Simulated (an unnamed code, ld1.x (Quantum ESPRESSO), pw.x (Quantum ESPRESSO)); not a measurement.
## pw.x on fcc P: one setting changed

Potential: ultrasoft, ld1.x (Quantum ESPRESSO) 7.5, PBE; core [Ne], reference 3s2 3p2.5; waves: 3s (bound): rcut 1.35, rcutus 1.75 bohr; 3s channel at -1 Ry: rcut 1.35, rcutus 1.75 bohr; 3p (bound): rcut 1.20, rcutus 2.22 bohr; 3p channel at 0.1 Ry: rcut 1.20, rcutus 2.22 bohr; 3d channel at 0.25 Ry: rcut 1.25, rcutus 1.70 bohr; local part: all-electron potential smoothed inside 1.15 bohr (lloc = -2); core correction: none; augmentation: PSQ, radius 1.40 bohr.

The reference run (k-mesh 14³, cutoffs 40/320 Ry, Fermi–Dirac 0.01 Ry, mixing_beta 0.4, conv_thr 1e-9, no spin) gives -0.87 GPa at 14.767 Å³/atom, where all-electron LAPW gives -1.13 GPa. This run, with its own iteration cap, changes input_dft to sla+noc, a wrong or extreme entry chosen on purpose.

```
&control
  calculation='scf', prefix='x', pseudo_dir='./', outdir='./tmp', tstress=.true., disk_io='none'
/
&system
  ibrav=0, nat=1, ntyp=1, ecutwfc=40, ecutrho=320, nbnd=9,
  occupations='smearing', smearing='fd', degauss=0.01, input_dft='sla+noc'
/
&electrons
  conv_thr=1e-09, mixing_beta=0.4, electron_maxstep=70
/
ATOMIC_SPECIES
P 1.0 P.UPF
CELL_PARAMETERS angstrom
  0.00000000 1.94724573 1.94724573
  1.94724573 0.00000000 1.94724573
  1.94724573 1.94724573 0.00000000
ATOMIC_POSITIONS crystal
P 0.0000 0.0000 0.0000
K_POINTS automatic
14 14 14 0 0 0
```

```bash
pw.x < P.scf.in > P.scf.out
```

**Question.** How does the run end?

**Answer.** It converges in 7 iterations; the free energy moves by +6.80 eV/atom and the pressure by +5.28 GPa. The functional is no longer that of the file, so the result is not meaningful.

```
Exchange-correlation= SLA+NOC
     Message from routine setup:
     using ibrav=0 with symmetry is DISCOURAGED, use correct ibrav instead
     lattice parameter (alat)  =       5.2040  a.u.
     unit-cell volume          =      99.6527 (a.u.)^3
     number of electrons       =         5.00
     number of Kohn-Sham states=            9
     kinetic-energy cutoff     =      40.0000  Ry
     charge density cutoff     =     320.0000  Ry
     scf convergence threshold =      1.0E-09
     Exchange-correlation= SLA+NOC
     number of k points=   104  Fermi-Dirac smearing, width (Ry)=  0.0100
     iteration #  1     ecut=    40.00 Ry     beta= 0.40
     total energy              =     -12.64625137 Ry
     estimated scf accuracy    <       0.02166840 Ry
     iteration #  2     ecut=    40.00 Ry     beta= 0.40
     total energy              =     -12.64400620 Ry
     estimated scf accuracy    <       0.00531975 Ry
     iteration #  3     ecut=    40.00 Ry     beta= 0.40
     total energy              =     -12.64451809 Ry
     estimated scf accuracy    <       0.00000707 Ry
     iteration #  4     ecut=    40.00 Ry     beta= 0.40
     total energy              =     -12.64452519 Ry
     estimated scf accuracy    <       0.00000057 Ry
     iteration #  5     ecut=    40.00 Ry     beta= 0.40
     total energy              =     -12.64452521 Ry
     estimated scf accuracy    <       0.00000004 Ry
     iteration #  6     ecut=    40.00 Ry     beta= 0.40
     total energy              =     -12.64452521 Ry
     estimated scf accuracy    <          2.4E-09 Ry
     iteration #  7     ecut=    40.00 Ry     beta= 0.40
     the Fermi energy is    12.4198 ev
!    total energy              =     -12.64452521 Ry
     estimated scf accuracy    <          4.4E-11 Ry
     smearing contrib. (-TS)   =      -0.00284563 Ry
     The total energy is F=E-TS. E is the sum of the following terms:
     one-electron contribution =       5.54680509 Ry
     hartree contribution      =       0.22048027 Ry
     xc contribution           =      -2.83437357 Ry
     ewald contribution        =     -15.57459138 Ry
     convergence has been achieved in   7 iterations
          total   stress  (Ry/bohr**3)                   (kbar)     P=       44.05
     Message from routine punch:
     Nothing written, as per user request (disk_io='none')
```

The run took about 6.6 s on one core of a shared host (Neoverse-V1, 32 threads, 247 GiB, load 10).
